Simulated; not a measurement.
# Ti3Ge3RuRh2 single point

The input, for the program (plane waves, PAW):

```yaml
crystal:
  lattice:
    - [6.638786, 0.247229, 0.049034]
    - [-3.105286, 5.555019, 0.084876]
    - [0.027475, 0.070778, 3.730351]
  atoms:
    - { symbol: Ru, position: [0.292897, 0.027124, 0.438637] }
    - { symbol: Rh, position: [0.766274, 0.7199, 0.375373] }
    - { symbol: Rh, position: [0.019712, 0.29176, 0.565785] }
    - { symbol: Ti, position: [0.638589, 0.020223, 0.098505] }
    - { symbol: Ti, position: [0.376448, 0.398062, 0.996172] }
    - { symbol: Ti, position: [0.999357, 0.592568, 0.039593] }
    - { symbol: Ge, position: [0.319894, 0.636995, 0.552267] }
    - { symbol: Ge, position: [0.685386, 0.338434, 0.52777] }
    - { symbol: Ge, position: [0.970066, 0.994073, 0.988917] }
kpoints:
  mp_grid: { grid: [3, 3, 5], shift: [0.0, 0.0, 0.5] }
magnetization:
  spin_polarized: false
scf:
  occupations: { method: fermi_dirac, width: 0.0159 }
  lower_state_search: "off"
  max_iter: 200
hamiltonian:
  pseudopotentials: { kind: paw }
  xc: pbe
basis:
  ecutwfc: 420
  fft_grid_basis: typed
output:
  forces: true
  stress: true
  eigenvalues: true
  bader: true
  populations: true
  elf: true
  write_potential: true
  volumetric_format: npy
  dos:
    e_range: [-12, 8]
    de: 0.05
    projected: { site_lists: { Ge: [Ge], Rh: [Rh], Ru: [Ru], Ti: [Ti] } }
checkpoint:
  read: saved_state
```

The saved state is an earlier solution for the same cell, perhaps on another mesh. 

Parts of the output:

```
SCF iter   1: F=—  Δρ=2.00e-3  dr2=3.98e-3
SCF iter   2: F=—  Δρ=1.01e-3  dr2=9.73e-4
SCF iter   3: F=—  Δρ=1.26e-4  dr2=3.43e-5
SCF iter   4: F=—  Δρ=4.14e-5  dr2=2.59e-6
SCF iter   5: F=—  Δρ=1.69e-5  dr2=4.16e-7
SCF iter   6: F=-39070.5795 eV  Δρ=5.97e-6  dr2=6.66e-8
Free energy (F): -39070.5795 eV
Harris-Foulkes:  -39070.5795 eV  (|F-HF|=4.87e-8)
Internal energy: -39070.5704 eV  (E = F + TS)
E sigma→0 (E₀):  -39070.5749 eV
Entropy (-TS):   -0.0091 eV (-1.014 meV/atom)
Fermi energy:    16.0732 eV
--- Per-component energies (eV) ---
  E_band       = -1060.5806
  E_kinetic    = 2833.3628
  E_local      = -14250.0622  (includes V_loc(G=0)·N_el)
  E_nonlocal   = 2339.9866
  E_hartree    = 5802.7738
  E_xc         = -1162.0128
  E_vxc        = -1367.6169  (∫ρ·V_xc dr)
  E_paw        = -19841.3934  (= ΣΔE_a)
  E_vpaw       = -2221.7995  (= ΣTr[D̂ρ^β])
  E_aug_tail   = 0.0028  (compensation charges beyond the density's cutoff)
  E_ewald      = -14793.2281
  E_smearing   = -0.0091  (= −TS)
--- Forces (eV/Å), atoms counted from 1 ---
  atom   1  Ru    -1.4487    -0.8597     0.4959
  atom   2  Rh    -2.4399     0.0024     4.1176
  atom   3  Rh    -0.0701    -3.7001    -1.3538
  atom   4  Ti    -4.2647    -0.6651    -0.9368
  atom   5  Ti     2.4749    -1.1639     1.4956
  atom   6  Ti     0.9934    -0.0362    -0.5600
  atom   7  Ge     1.1163     5.4192    -1.7799
  atom   8  Ge    -0.9002    -1.5718     1.1308
  atom   9  Ge     4.5390     2.5750    -2.6095
--- Stress (GPa, compression-positive) ---
       11.0366      -4.2496      -2.0537
       -4.2496      21.3955     -10.1554
       -2.0537     -10.1554       6.0484
  P = ⅓ Tr σ = 12.8268 GPa (128.268 kbar)
--- Löwdin populations: 9 sites ---
  site symbol       q [e]
     0     Ru     16.0018
     1     Rh     16.9176
     2     Rh     16.8932
     3     Ti     11.3931
     4     Ti     11.3923
     5     Ti     11.3661
     6     Ge     14.5315
     7     Ge     14.5124
     8     Ge     14.3841
  spilling = 0.0047 (of n_electrons = 128.0000)
--- Bader charges: 9 sites ---
  site symbol  charge [e]  shift [e]
     0     Ru     -0.7178     0.0005
     1     Rh     -0.9544     0.0066
     2     Rh     -1.0161     0.0064
     3     Ti      1.2900     0.0025
     4     Ti      1.3146     0.0031
     5     Ti      1.3617     0.0028
     6     Ge     -0.6216     0.0010
     7     Ge     -0.5535     0.0008
     8     Ge     -0.1028     0.0049
```

Absolute energies hang on the potentials; compare differences alone.

Origin: a cell with a point defect, so it need not be a known compound. Caveats: the k mesh is coarse if the cell is a metal; atoms or cell far from equilibrium.

The run behind this (9 atoms in its input) took 2.3 min (wall time) on 2 threads (processor not recorded). The program was a development build.
